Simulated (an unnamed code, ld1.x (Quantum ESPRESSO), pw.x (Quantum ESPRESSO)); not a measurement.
beryllium (Be): does the TM potential hold in the solid?

ld1.x (Quantum ESPRESSO) 7.5 input, shortened:

```
&input
   title='Be', zed=4., rel=1, dft='PW', iswitch=3,
   config='[He] 2s2 2p0 3d-2'
 /
 &inputp
   pseudotype=2, tm=.true., lloc=-1, rcloc=4.10,
   nlcc=.true., rcore=1.25
 /
3
2S  1  0   2.00   0.00  2.15  2.15  0.0
2P  2  1   0.00   0.00  4.20  4.20  0.0
3D  3  2  -2.00   0.20  4.10  4.10  0.0
 &test
   configts(1)='2s2 2p0'
 /
```

Atomic tests: cutoffs needed: 8 Ry and 21 Ry (the cutoffs (Ry, on a coarse ladder) from which the occupation-weighted sum of valence levels, in a spherical-Bessel basis at the reference potential, stays within 10 and 1 mRy of its value at 400 Ry); ghost test: no extra level below or beside the all-electron valence levels (s, p, d, f tested) (spherical-Bessel basis up to 400 Ry, 20 bohr box); largest excitation error: -221 meV (all-electron minus pseudo) for 2s0 2p1, out of 5 test configurations.

Crystal test: fcc Be in pw.x 7.5, no spin, 18³ k-points, Fermi–Dirac smearing 0.01 Ry, cutoffs 50/200 Ry. The reference is all-electron LAPW (unnamed code) with the same functional, mesh and smearing; V0 and B0 come from Birch–Murnaghan fits to the pressures at five volumes. Errors are pseudo minus all-electron; Δ is the rms difference of the E(V) curves that follow from these fits, minima aligned, over ±6 % about the mean V0. Mesh and smearing are coarse, so the numbers serve the comparison and aren't converged zero-temperature values; the lattice is a test structure that the element need not adopt.

```
V (Å³/atom)  P all-electron (GPa)  P pseudo (GPa)
      7.163                  6.53           40.02
      7.351                  2.77           34.03
      7.540                 -0.58           28.84
      7.729                 -3.58           24.32
      7.917                 -6.26           20.37
```

All-electron: a0 = 3.108 Å (V0 = 7.51 Å³/atom), B0 = 128.8 GPa.

Pseudopotential: mean pressure error (GPa): +29.74. The pressure does not cross zero within the volumes sampled, so no fit is given. The largest radius (4.20 bohr) exceeds half the bond length (2.08 bohr), so the spheres overlap, which is one possible source of error among others. This is a poor potential for the solid.

Problem. At the middle volume, how do free energy and pressure move when the wave cutoff is lowered (ecutrho kept at four times it)?

Solution.

```tsv
cutoff (Ry)	shift of F (meV/atom)	shift of P (GPa)
22	+8.1	-0.22
30	+0.9	-0.09
40	+0.2	+0.02
```

The run at the middle volume (195 k-points, 5 iterations) took about 2.9 s on one core of a shared host (Neoverse-V1, 64 threads, 503 GiB, load 35).
